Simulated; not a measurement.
**Zone-centre phonons of HgO at 2.4 GPa: input and output**

Level of theory: DFT LDA, scalar-relativistic, plane waves, PAW.

Launched with:
```bash
dft run input.yaml --threads 1 --pin off --max-ram 1228MiB --backend cpu --events-out ev --progress --plain --runs-dir out
```

Input (bare energies are in eV):
```yaml
crystal:
  lattice:
    - [0.0, 2.547, 2.547]
    - [2.547, 0.0, 2.547]
    - [2.547, 2.547, 0.0]
  atoms:
    - { symbol: Hg, position: [0.0, 0.0, 0.0] }
    - { symbol: O, position: [0.25, 0.25, 0.25] }
basis:
  ecutwfc: 420
kpoints:
  mp_grid: { grid: [14, 14, 14] }
hamiltonian:
  xc: lda
scf:
  occupations: { method: fermi_dirac, width: 0.15 }
output:
  eigenvalues: true
phonons:
  method: dfpt
  eigenvectors: true
```

The end of the output:
```
--- Phonons (Γ-DFPT): 2 representative perturbations + reference, on 244 of 2744 k-points (Σ response iterations 6) ---
  k mesh reduced under 8 symmetry operations, with k and −k counted as one. Each operation leaves every solved displacement unchanged or reverses it
  ASR residual: 1.681e-4 → 0.000e0 eV/Å²; symmetrization residual: 1.089e-6 eV/Å²
  ASR residual per site (eV/Å²): 1.62e-5 1.68e-4
  Γ frequencies (cm⁻¹): 0.00 0.00 0.00 226.59 226.59 226.59
  non-analytic LO–TO correction: not included (Born effective charges unavailable; polar crystals: no LO–TO splitting at Γ)
```

The run took 76 s on 1 thread of Arm Neoverse N1, with other jobs on the host, peak memory 0.57 GiB.

The cell is the ideal cubic zincblende prototype; this isn't the usual structure of the compound. Without a gap, frequencies and elastic constants depend on the k mesh and the smearing, soft modes and shear constants most. Spin–orbit coupling is left out, which matters for heavy elements. A semilocal functional can close a gap that the real compound has.

The bands only touch here, so at this level the crystal is a zero-gap semiconductor or semimetal, not an ordinary metal; spin–orbit coupling, left out, can open or move such a gap.